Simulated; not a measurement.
All numbers below come from an electronic-structure code, DFT PBE, scalar-relativistic, plane waves, PAW. All cells share a 420 eV cutoff and Γ-centred k meshes spaced at most about 0.3 Å⁻¹ (about 0.25 or finer for metals, 2π included). No spin polarisation.

All energies are static (0 K, no zero-point motion).

Two forms of SbSeBr3 were relaxed alike.

A. Space group Pm-3m (No. 221), cubic, a = 5.363 Å. Around Sb lie 12 Br at 3.79 Å (long contacts); around Se lie 6 Br at 2.68 Å; Br has 2 Se at 2.68 Å, 4 Sb at 3.79 Å and 8 Br at 3.79 Å.

B. Space group Pm-3m (No. 221), cubic, a = 5.578 Å. Sb is surrounded by 6 Br at 2.79 Å; around Se lie 12 Br at 3.94 Å (long contacts); Br has 2 Sb at 2.79 Å, 4 Se at 3.94 Å and 8 Br at 3.94 Å.

Problem. Which placement of the atoms is lower in energy, and by how much?

Solution. B is lower, by 148 meV/atom. The two share one framework of sites and differ in which element sits where. A has the cubic perovskite type, space group Pm-3m (No. 221), 30.8 Å³/atom and no gap on its mesh; B has the cubic perovskite type, space group Pm-3m (No. 221), 34.7 Å³/atom and no gap. Counting Br atoms around Sb and Se (those within 1.25 times the shortest such distance or 1.15 times the sum of covalent radii; the shortest distance is added where it is long for a bond), A has Sb 12 from 3.8 Å, Se 6 and B has Sb 6, Se 12 from 3.9 Å. The lower one is the more open, so pressure narrows the difference. Even the lower one lies +0.20 eV/atom against the reference forms of the elements (uncorrected), so neither is stable at this level. Both come from invented guesses. The lowest form computed isn't among them: it has space group R3m (No. 160), 62.4 Å³/atom and lies 0.49 eV/atom below the best shown.

Spin–orbit coupling, which can matter for Sb, is left out. The zero gap of Pm-3m at 30.8 Å³/atom, Pm-3m at 34.7 Å³/atom may come from the functional, which often closes small gaps.
